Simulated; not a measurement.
The calculation used DFT PBE, scalar-relativistic, plane waves, PAW. Settings: cutoff 420 eV, Γ-centred meshes spaced at most about 0.3 Å⁻¹, and about 0.25 Å⁻¹ or finer for metals (2π included), Gaussian smearing. No spin polarisation.

Each guess is relaxed in cell and atoms at zero pressure, on a coarse mesh first where it starts far from rest and then on a converged one. The steps can't lower the symmetry of the start, but it can rise. Energies are static (0 K, no zero-point motion).

Two unrelaxed guesses for Sr₂ZrO₃:

A.

```yaml
crystal:
  lattice:
    - [4.41250, 0.00000, 0.00000]
    - [-2.20625, 3.82134, 0.00000]
    - [0.00000, 0.00000, 5.52556]
  atoms:
    - { symbol: Sr, position: [0.33333, 0.66667, 0.21914] }
    - { symbol: Sr, position: [0.66667, 0.33333, 0.78086] }
    - { symbol: Zr, position: [0.00000, 0.00000, 0.50000] }
    - { symbol: O, position: [0.33333, 0.66667, 0.72378] }
    - { symbol: O, position: [0.66667, 0.33333, 0.27622] }
    - { symbol: O, position: [0.00000, 0.00000, 0.00000] }
```

B.

```yaml
crystal:
  lattice:
    - [2.89771, -4.15009, 0.00000]
    - [2.89771, 4.15009, 0.00000]
    - [0.00000, 0.00000, 5.24485]
  atoms:
    - { symbol: Sr, position: [0.30291, 0.69709, 0.50000] }
    - { symbol: Sr, position: [0.69709, 0.30291, 0.50000] }
    - { symbol: Zr, position: [0.50000, 0.50000, 0.00000] }
    - { symbol: O, position: [0.50000, 0.50000, 0.27062] }
    - { symbol: O, position: [0.50000, 0.50000, 0.72938] }
    - { symbol: O, position: [0.00000, 0.00000, 0.50000] }
```

Question: Do they relax into the same structure? If not, which is lower?

Answer: No. A ends lower, by 0.84 eV/atom. A: P-3m1 at 15.5 Å³/atom → P-3m1 at 15.1 Å³/atom; B: Cmmm at 21.0 Å³/atom → Cmmm at 38.2 Å³/atom. Counting O atoms around Sr and Zr (those within 1.25 times the shortest such distance or 1.15 times the sum of covalent radii; a plus sign parts nearer from farther groups), the end of A has Sr 6, Zr 6 and the end of B has Sr 1+2, Zr 2. End of A. Conventional cell: a = 3.474 Å, c = 8.692 Å. Around Sr lie 6 O at 2.53–2.59 Å and 3 Zr at 3.45 Å; Zr is surrounded by 6 O at 2.32 Å and 6 Sr at 3.45 Å; around O on a site of symmetry 3m lie 3 Zr at 2.32 Å and 3 Sr at 2.59 Å; 1 more site not described. End of B. Conventional cell: a = 7.874 Å, b = 7.998 Å, c = 7.284 Å. Sr is surrounded by 1 O at 2.18 Å, 2 O at 2.44 Å, 1 Sr at 3.51 Å, 2 Sr at 4.02 Å and 2 Zr at 4.04 Å; around Zr lie 2 O at 1.95 Å and 4 Sr at 4.04 Å; O on a site of symmetry mm2 has 1 Zr at 1.95 Å and 2 Sr at 2.44 Å; 1 more site not described.

Ends held by symmetry can be saddle points.
